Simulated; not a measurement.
Method: DFT PBE, scalar-relativistic, plane waves, PAW. All cells share a 420 eV cutoff and Γ-centred k meshes spaced at most about 0.3 Å⁻¹ (about 0.25 or finer for metals, 2π included). No spin polarisation.

Temperature and zero-point effects are left out.

Question: Which of these relaxed structures of SnO3 is the lowest in energy?
A.

Space group I4/mmm (No. 139). a = 3.115 Å, b = 3.115 Å, c = 8.360 Å, α = 90.00°, β = 90.00°, γ = 90.00°
| atom | site | symmetry | x | y | z |
| --- | --- | --- | --- | --- | --- |
| Sn | 2a | 4/mmm | 0.0000 | 0.0000 | 0.0000 |
| O | 4d | -4m2 | 0.0000 | 0.5000 | 0.2500 |
| O | 2b | 4/mmm | 0.5000 | 0.5000 | 0.0000 |

B.

Space group Fm-3m (No. 225). a = 5.395 Å, b = 5.395 Å, c = 5.395 Å, α = 90.00°, β = 90.00°, γ = 90.00°
| atom | site | symmetry | x | y | z |
| --- | --- | --- | --- | --- | --- |
| Sn | 4a | m-3m | 0.0000 | 0.0000 | 0.0000 |
| O | 4b | m-3m | 0.5000 | 0.0000 | 0.0000 |
| O | 8c | -43m | 0.2500 | 0.7500 | 0.7500 |

C.

Space group Pm-3m (No. 221). a = 3.427 Å, b = 3.427 Å, c = 3.427 Å, α = 90.00°, β = 90.00°, γ = 90.00°
```csv
atom,site,symmetry,x,y,z
Sn,1a,m-3m,0.0000,0.0000,0.0000
O,3c,4/mm.m,0.0000,0.5000,0.5000
```

Answer: B. The next of these, A, lies 72 meV/atom higher. Forms: B BiF3 (D0_3) type, Fm-3m; A I4/mmm; C Pm-3m. Counting O atoms around Sn (those within 1.25 times the shortest such distance or 1.15 times the sum of covalent radii; a plus sign parts nearer from farther groups; the shortest distance is added where it is long for a bond): B has Sn 8+6; A has Sn 4+8; C has Sn 12 from 2.4 Å. All come from invented guesses. The lowest form computed isn't among them: it has space group P6_3/mmc (No. 194), 11.6 Å³/atom and lies 0.46 eV/atom below the best shown. Even the lowest of the cells shown lies +0.11 eV/atom against the elements.

Cells relaxed within their symmetry can be saddle points. Some candidate types were left out of the draw beforehand, so a known form may be missing.
